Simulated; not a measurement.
**Phonons of LaCoO3 in the perovskite structure**

Method: PBEsol, scalar-relativistic; collinear spin; PAW, 420 eV, Gaussian smearing of 0.15 eV; PAW files: the program's generated set soft_2.

```cif
data_structure
_symmetry_space_group_name_H-M 'P 1'
_symmetry_Int_Tables_number 1
_cell_length_a 3.7843
_cell_length_b 3.7843
_cell_length_c 3.7843
_cell_angle_alpha 90.000
_cell_angle_beta 90.000
_cell_angle_gamma 90.000
_cell_volume 54.19
loop_
_atom_site_label
_atom_site_type_symbol
_atom_site_fract_x
_atom_site_fract_y
_atom_site_fract_z
_atom_site_occupancy
La1 La 0.00000 0.00000 0.00000 1
Co1 Co 0.50000 0.50000 0.50000 1
O1 O 0.00000 0.50000 0.50000 1
O2 O 0.50000 0.50000 0.00000 1
O3 O 0.50000 0.00000 0.50000 1
```

The start was a prototype's sites filled with these elements; the Crystallography Open Database holds the compound in this structure. The ideal cubic cell shuts out tilts of the octahedra, which such structures often take.

Moments typed, the run going on from the state of an earlier one (μB, in the order of the atoms): 0.0, 1.51, 0.0, 0.0, 0.0.

The spin moment ends at 1.47 μB for each cell as shown.

Force constants come from finite displacements in a 2×2×2 supercell (the unit cell's 10×10×10 k-mesh, folded to it); the long-range dipole term is not included. Points in reciprocal vectors of this cell: Γ = (0.000, 0.000, 0.000), X = (0.000, 0.500, 0.000), M = (0.500, 0.500, 0.000), R = (0.500, 0.500, 0.500).

Question: Is the structure dynamically stable along this path, and where does the spectrum end?

Answer: No: a branch is imaginary, down to 180i cm⁻¹ at R. The highest frequency is 599 cm⁻¹, at Γ. Points that don't fit the supercell are interpolated.

Frequencies at the named points (cm⁻¹, imaginary ones negative):
```tsv
point	ω (cm⁻¹)
Γ	0 0 0 120 120 120 171 171 171 266 266 266 599 599 599
X	78 78 160 166 166 180 180 240 272 272 279 398 568 597 597
M	-139 73 108 108 229 229 229 229 247 336 336 411 560 588 595
R	-180 -180 -180 116 116 116 340 340 340 342 342 342 557 557 571
```

The compound is known in this structure, so the unstable mode may be the calculation's: soft modes are sensitive to the volume, the k-mesh, the supercell and spin–orbit coupling, and real crystals can be held by temperature.

The crystal is a metal or nearly so; low and unstable modes depend on mesh and smearing.

Cost: 29 min on 4 threads of Arm Neoverse V1, with other jobs on the host, peak memory 6.3 GiB.

No spin–orbit coupling, a notable omission for heavy elements. Site moments are of spin, integrated over atomic spheres. Compounds of this kind are often insulators, Mott or charge-transfer ones with an open 3d shell, so the metal found may come from the functional, which lacks a U or exact exchange, or from the structure. No antiparallel order was tried.
